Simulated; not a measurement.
# YbPd (CsCl type): zero-pressure volume and bulk modulus with RPBE + D4

Aim: take the cell of YbPd (CsCl type) to zero pressure with RPBE + D4, then fit an equation of state.

Computed with an electronic-structure code (DFT RPBE + D4, scalar-relativistic, plane waves, PAW, unless a step's input says otherwise).

1 further run of the same task is left out (it didn't finish).

## 1. The system as given

It takes space group Pm-3m (No. 221, cubic). The conventional cell has a = 3.447 Å, b = 3.447 Å, c = 3.447 Å, α = 90.00°, β = 90.00°, γ = 90.00°. Around Yb (site symmetry m-3m) lie 8 Pd at 2.99 Å. Pd (site symmetry m-3m) has 8 Yb at 2.99 Å as nearest neighbours.

Coordinates:

```
CELL_PARAMETERS angstrom
3.44700 0.00000 0.00000
0.00000 3.44700 0.00000
0.00000 0.00000 3.44700
ATOMIC_POSITIONS crystal
Yb 0.00000 0.00000 0.00000
Pd 0.50000 0.50000 0.50000
```

At PBE, an earlier run found 3.93 GPa for this cell of 20.478 Å³/atom (8×8×8 mesh), a metal on this mesh. The cell is compressed at this level.

## 2. At the given cell

File input.yaml:

```yaml
crystal:
  lattice:
    - [3.4470001228, 0.0, 0.0]
    - [0.0, 3.4470001228, 0.0]
    - [0.0, 0.0, 3.4470001228]
  atoms:
    - { symbol: Yb, position: [0.0, 0.0, 0.0] }
    - { symbol: Pd, position: [0.5, 0.5, 0.5] }
basis:
  ecutwfc: 420
  ecutrho_ratio: 4
kpoints:
  mp_grid: { grid: [8, 8, 8] }
hamiltonian:
  xc: rpbe
  dispersion: d4
scf:
  occupations: { method: gaussian, width: 0.05 }
output:
  forces: true
  stress: true
  eigenvalues: true
```

Launch:

```
$ dft run input.yaml --threads 4 --pin off --max-ram 6144MiB --backend cpu --events-out ev --progress --plain --runs-dir out
```

After this run come: A step to a new volume; A step to a new volume; Volume × 0.98 of the new zero; Volume × 1.02 of the new zero; Volume × 0.96 of the new zero; Volume × 1.04 of the new zero.

Before running it: what results should come out? Wanted: V0; B0; gap on the mesh; dispersion energy.

As calculated:

```
         quantity           value
               V0  21.217 Å³/atom
               B0          69 GPa
  gap on the mesh    none (metal)
dispersion energy   -578 meV/atom
      time in all           5.4 s
```

In words: RPBE + D4 puts the minimum at 21.22 Å³/atom, +3.6 % from the cell given, which stood at 3.9 GPa under PBE, with a bulk modulus of 69 GPa. The PAW datasets were made for PBE. Spin polarisation wasn't allowed in this run. No U acts on the 4f shell, so its levels can lie too near the Fermi level. Spin–orbit coupling is left out, though the cell holds Yb; it splits the 4f levels.

Time and hardware: 8 of the runs behind this (inputs of 2 atoms) took 0.68 to 0.8 s of wall time each (median 0.78 s), on 4 threads of Arm Neoverse V2. Of these: PBE single point, 0.68 s. The hosts were shared, and the program was a development build.
